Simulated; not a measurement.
Molecular dynamics on a 2×2×2 supercell (24 atoms) of PtS₂ (fluorite), relaxed with r2SCAN. Forces come from PBEsol in a PAW code: Langevin thermostat and barostat (NPT), 300 K, steps of 3 fs. Spin polarisation is off, nuclei are classical, and the run is far too short for thermal averages. The structure comes from a prototype and may be hypothetical.

```yaml
crystal:
  lattice:
    - [0.0, 5.9515870978, 5.9515870978]
    - [5.9515870978, 0.0, 5.9515870978]
    - [5.9515870978, 5.9515870978, 0.0]
  atoms:
    - { symbol: Pt, position: [0.0, 0.0, 0.0] }
    - { symbol: S, position: [0.125, 0.125, 0.125] }
    - { symbol: S, position: [0.375, 0.375, 0.375] }
    - { symbol: Pt, position: [0.0, 0.0, 0.5] }
    - { symbol: S, position: [0.125, 0.125, 0.625] }
    - { symbol: S, position: [0.375, 0.375, 0.875] }
    - { symbol: Pt, position: [0.0, 0.5, 0.0] }
    - { symbol: S, position: [0.125, 0.625, 0.125] }
    - { symbol: S, position: [0.375, 0.875, 0.375] }
    - { symbol: Pt, position: [0.0, 0.5, 0.5] }
    - { symbol: S, position: [0.125, 0.625, 0.625] }
    - { symbol: S, position: [0.375, 0.875, 0.875] }
    - { symbol: Pt, position: [0.5, 0.0, 0.0] }
    - { symbol: S, position: [0.625, 0.125, 0.125] }
    - { symbol: S, position: [0.875, 0.375, 0.375] }
    - { symbol: Pt, position: [0.5, 0.0, 0.5] }
    - { symbol: S, position: [0.625, 0.125, 0.625] }
    - { symbol: S, position: [0.875, 0.375, 0.875] }
    - { symbol: Pt, position: [0.5, 0.5, 0.0] }
    - { symbol: S, position: [0.625, 0.625, 0.125] }
    - { symbol: S, position: [0.875, 0.875, 0.375] }
    - { symbol: Pt, position: [0.5, 0.5, 0.5] }
    - { symbol: S, position: [0.625, 0.625, 0.625] }
    - { symbol: S, position: [0.875, 0.875, 0.875] }
kpoints:
  mp_grid: { grid: [2, 2, 2] }
hamiltonian:
  xc: pbesol
scf:
  occupations: { method: fermi_dirac, width: 0.026 }
md:
  ensemble: npt_langevin
  temperature: 300
  timestep: 3.0
  n_steps: 40
  initial_velocities: maxwell_boltzmann
  seed: 1806
```

Run as `dft run input.yaml --threads 4 --pin off --max-ram 3686MiB --backend cpu --events-out ev --progress --plain --runs-dir out`. Wall time 4.8 min on 4 threads of Arm Neoverse V2, on a shared host, load about 0.5 per core; peak host memory 2 GiB.

```tsv
step	t (fs)	T (K)	free energy F from step 0 (meV/atom)	kinetic energy (meV/atom)	pressure (GPa)	volume (Å³/atom)	largest force (eV/Å)
0	0	288	0.0	37.2	-3.78	17.57	0.00
1	3	293	0.3	37.8	-3.76	17.57	0.10
2	6	308	0.9	39.8	-3.65	17.56	0.21
3	9	312	2.1	40.3	-3.51	17.55	0.32
4	12	292	3.7	37.7	-3.35	17.53	0.44
5	15	273	5.2	35.3	-3.08	17.50	0.55
6	18	259	6.7	33.4	-2.78	17.47	0.62
7	21	266	8.2	34.4	-2.43	17.44	0.69
8	24	231	9.4	29.9	-2.06	17.40	0.74
9	27	210	10.2	27.2	-1.64	17.35	0.77
10	30	212	10.6	27.4	-1.17	17.30	0.80
11	33	217	10.8	28.1	-0.68	17.25	0.81
12	36	214	10.9	27.7	-0.19	17.20	0.83
13	39	189	10.9	24.4	0.27	17.15	0.85
14	42	195	10.6	25.1	0.70	17.11	0.85
15	45	232	9.7	29.9	1.14	17.06	0.91
16	48	270	8.4	34.9	1.57	17.02	0.98
17	51	289	6.8	37.4	1.96	16.98	1.03
18	54	302	5.1	39.0	2.29	16.95	1.07
19	57	312	3.4	40.4	2.59	16.92	1.10
20	60	310	1.6	40.1	2.85	16.90	1.12
21	63	321	-0.3	41.5	3.06	16.88	1.11
22	66	349	-2.2	45.1	3.22	16.87	1.09
23	69	357	-4.4	46.2	3.32	16.86	1.02
24	72	390	-6.7	50.5	3.38	16.86	0.92
25	75	431	-9.3	55.7	3.42	16.87	0.85
26	78	428	-11.8	55.4	3.38	16.87	0.93
27	81	420	-14.1	54.3	3.31	16.89	1.05
28	84	446	-16.1	57.7	3.26	16.90	1.19
29	87	473	-18.1	61.2	3.21	16.91	1.30
30	90	478	-20.4	61.7	3.12	16.93	1.37
31	93	467	-22.9	60.4	2.97	16.95	1.42
32	96	482	-25.9	62.3	2.81	16.98	1.44
33	99	507	-29.6	65.5	2.57	17.01	1.44
34	102	538	-34.1	69.6	2.28	17.05	1.49
35	105	601	-39.8	77.7	1.95	17.09	1.55
36	108	633	-46.2	81.8	1.54	17.13	1.60
37	111	711	-53.5	91.9	1.12	17.18	1.65
38	114	715	-61.5	92.5	0.58	17.23	1.70
39	117	707	-69.7	91.4	0.02	17.28	1.74
40	120	700	-77.7	90.4	-0.57	17.33	1.79
```

The temperature starts at 288 K, is lowest at step 13 (189 K, 39 fs) and ends at 700 K. The atoms start on their lattice sites with kinetic energy alone, so much of it first passes into potential energy.

Positions (Å) and forces (eV/Å) at step 40:
```
cell (Å): 0.000 5.925 5.925; 5.925 0.000 5.925; 5.925 5.925 0.000
Pt  -0.044  -0.175  -0.127     0.012   1.181   0.579
S    1.604   1.798   1.415     0.056   0.137   0.768
S    4.100   4.216   4.142     0.094  -0.579  -0.037
Pt   2.744   3.165  -0.134     1.327  -1.203   0.060
S    4.583   4.235   1.117     0.197  -0.665   0.176
S    7.142   7.802   4.522     0.144  -0.968   0.825
Pt   2.850  -0.030   2.948     0.607   0.837   0.446
S    4.136   1.338   4.838    -0.219  -1.033  -0.137
S    7.596   4.844   7.082     0.093   0.409  -0.209
Pt   5.843   3.030   2.956    -0.479   0.118  -0.722
S    6.972   4.822   4.132     0.172   0.188  -0.271
S   10.667   7.014   7.830     0.520  -0.156  -0.272
Pt   0.069   2.947   2.898    -0.862   0.280  -0.443
S    1.313   4.646   4.235    -0.330   0.410  -0.827
S    4.633   7.130   7.826     0.036  -0.616  -0.236
Pt   2.986   5.916   2.963    -1.030   0.358   0.245
S    4.045   7.206   4.725     0.051  -0.502   0.714
S    7.641  10.649   7.180     0.206   0.227  -0.419
Pt   2.900   2.966   6.037     0.005   0.314  -0.770
S    4.683   4.037   7.156     0.314   0.507  -0.489
S    7.270   7.705  10.236    -0.599   0.199   0.848
Pt   5.885   6.049   5.842    -0.274   0.210   0.537
S    7.311   7.749   7.387     0.831  -0.217   0.441
S   10.202  10.165  10.162    -0.871   0.564  -0.807
```
